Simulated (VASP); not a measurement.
# BN: transport in the constant relaxation-time approximation, 8 variants

BN, P6_3mc (no. 186), 4 atoms in the cell.

| Functional | Variation | Dense mesh (KPOINTS_ELPH) | Electron mobility at 300 K (cm^2/(V s)) | Hole mobility at 300 K (cm^2/(V s)) | Electrons less holes for that mobility (10^18 cm^-3) | Holes less electrons for that mobility (10^18 cm^-3) | Seebeck coefficient under electron doping at 300 K (uV/K) | Time (s) |
|---|---|---|---|---|---|---|---|---|
| PBE | as recommended | 52 × 52 × 28 | 39 | 23 | 10.00 | 10.00 | -240 | 223 |
| PBEsol | as recommended | 52 × 52 × 28 | 40 | 23 | 10.00 | 10.00 | -238 | 187 |
| LDA | as recommended | 52 × 52 × 28 | 40 | 23 | 10.00 | 10.00 | -238 | 183 |
| r2SCAN | as recommended | 52 × 52 × 28 | 41 | 24 | 10.00 | 10.00 | -236 | 519 |
| PBE | range of temperatures, another relaxation time | 52 × 52 × 28 | 20 | 12 | 10.00 | 10.00 | -240 | 256 |
| PBE | linear energy grid | 52 × 52 × 28 | 39 | 23 | 10.00 | 10.00 | -240 | 190 |
| PBE | band velocities written | 12 × 12 × 6 | 60 | 25 | 10.00 | 10.00 | -146 | 11 |
| PBE | carriers typed another way | 52 × 52 × 28 | 41 | 23 | 1.00 | 1.00 | -431 | 233 |

Limits: Conductivity, mobility and heat conductivity scale with the typed relaxation time, here the same at all temperatures, so the change of scattering with temperature is missing; convergence in the dense mesh isn't shown: a finer one can change the values by tens of percent, and electrons in a sharp valley severalfold.

## Input of the first row

INCAR:
```
PREC = Accurate
ENCUT = 520
EDIFF = 1E-8
LREAL = F
LASPH = T
LWAVE = F
LCHARG = F
ALGO = Normal
NELM = 100
ISMEAR = 0
SIGMA = 0.01
EFERMI = MIDGAP
GGA = PE
ELPH_MODE = TRANSPORT
ELPH_SCATTERING_APPROX = CRTA
TRANSPORT_RELAXATION_TIME = 1E-14
ELPH_ISMEAR = -24
ELPH_SELFEN_TEMPS = 100 200 300 400 500
ELPH_SELFEN_CARRIER_DEN = -1e21 -1e20 -1e19 1e19 1e20 1e21
TRANSPORT_NEDOS = 2001
ELPH_FERMI_NEDOS = 2001
KPAR = 4
```

KPOINTS:
```
k-points
0
Gamma
  9 9 5
```

KPOINTS_ELPH:
```
Automatic mesh
0
Gamma
  52 52 28
  0 0 0
```

POSCAR:
```
BN
1.0
    2.5539396017      0.0000000000      0.0000000000
   -1.2769698009      2.2117765748      0.0000000000
    0.0000000000      0.0000000000      4.2268550000
N B
2 2
Direct
    0.3333333333      0.6666666667      0.1252760000
    0.6666666667      0.3333333333      0.6252760000
    0.3333333333      0.6666666667      0.4997240000
    0.6666666667      0.3333333333      0.9997240000
```

Commands:
```
cat potpaw_PBE.64/N/POTCAR potpaw_PBE.64/B/POTCAR > POTCAR
mpirun -np 4 vasp_std > vasp.out
```

Changes of the last row against the first:
```
- ELPH_SELFEN_CARRIER_DEN = -1e21 -1e20 -1e19 1e19 1e20 1e21
+ ELPH_SELFEN_CARRIER_DEN_RANGE = -1e21 -1e17 5 1e17 1e21 5
```

VASP 6.6.1 took 223 s on 4 cores (Intel Xeon Platinum 8259CL @ 2.50GHz (Skylake/Cascade Lake)), a shared host.
